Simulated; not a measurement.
# Kick test of a cell of Sn₃GeSe₄

It was reached by relaxing an invented guess, and it needn't be the stable form of this composition.

All numbers below come from DFT PBE, scalar-relativistic, plane waves, PAW. Cutoff 420 eV; k points 6×6×10 on the computed 8-atom cell (Γ-centred); Gaussian smearing, width 0.10 eV; no spin polarisation.

The cell below (8 atoms, space group Cmmm (No. 65)) is relaxed within its symmetry.

```
Sn Ge Se
1.0
     4.22225   -5.96723    0.00000
     4.22225    5.96723    0.00000
     0.00000    0.00000    4.21681
Sn Ge Se
3 1 4
Direct
  0.00000 0.50000 0.50000
  0.50000 0.00000 0.50000
  0.50000 0.50000 0.00000
  0.00000 0.00000 0.00000
  0.75585 0.24415 0.00000
  0.76169 0.76169 0.50000
  0.23831 0.23831 0.50000
  0.24415 0.75585 0.00000
```

For the test it was strained at random (σ = 1.5 % a component), the atoms were moved at random (σ = 0.10 Å), and all was relaxed again on a coarse 6×4×4 mesh (in the run’s order of axes) with 0.20 eV smearing, with no symmetry imposed.

Question: What happens?

Answer: It doesn't return. The energy falls by 8 meV/atom on that mesh, the volume changes by 2.3 %, and the end has space group Pm (No. 6) at a loose tolerance. Relaxed again on a 6×10×6 mesh with 0.10 eV smearing, the new structure lies 9 meV/atom below the first (mesh in the axes of the run's cell; the cell below is made exact in the group named). Space group Pm (No. 6), monoclinic, a = 7.330 Å, b = 4.201 Å, c = 7.484 Å, β = 108.9°. Around Sn on its first site lie 6 Se at 2.94–3.08 Å; Sn on its second site has 6 Se at 2.92–3.11 Å; around Ge lie 3 Se at 2.66–2.73 Å and 3 Se at 3.18–3.27 Å; around Se on its first site lie 1 Ge at 2.66 Å, 4 Sn at 2.94–3.11 Å and 1 Sn at 3.30 Å; 4 more sites not described.

```
Sn Ge Se
1.0
     7.32984    0.00000    0.00000
     0.00000    4.20078    0.00000
    -2.42916    0.00000    7.07920
Sn Ge Se
3 1 4
Cartesian
  3.6753 0.0000 0.0421
  -1.2066 0.0000 3.6139
  2.4542 2.1004 3.7032
  -0.0400 2.1004 0.2415
  5.0104 2.1004 1.6102
  1.1054 0.0000 1.5621
  3.6685 0.0000 5.2477
  0.0349 2.1004 5.2168
```

Wall times with 8 atoms in the input, where recorded: PBE single point, 13 s; PBE cell relaxation (3 runs), 2.8 to 6.5 min each. They ran on one thread of Intel Xeon 6975P-C (Granite Rapids). Launch command: `dft run input.yaml --threads 1 --pin off --max-ram 2560MiB --backend cpu --events-out ev --progress --plain --runs-dir out`. The times give a sense of scale, and aren't a controlled comparison. The hosts were shared with other jobs. The program was a development build.
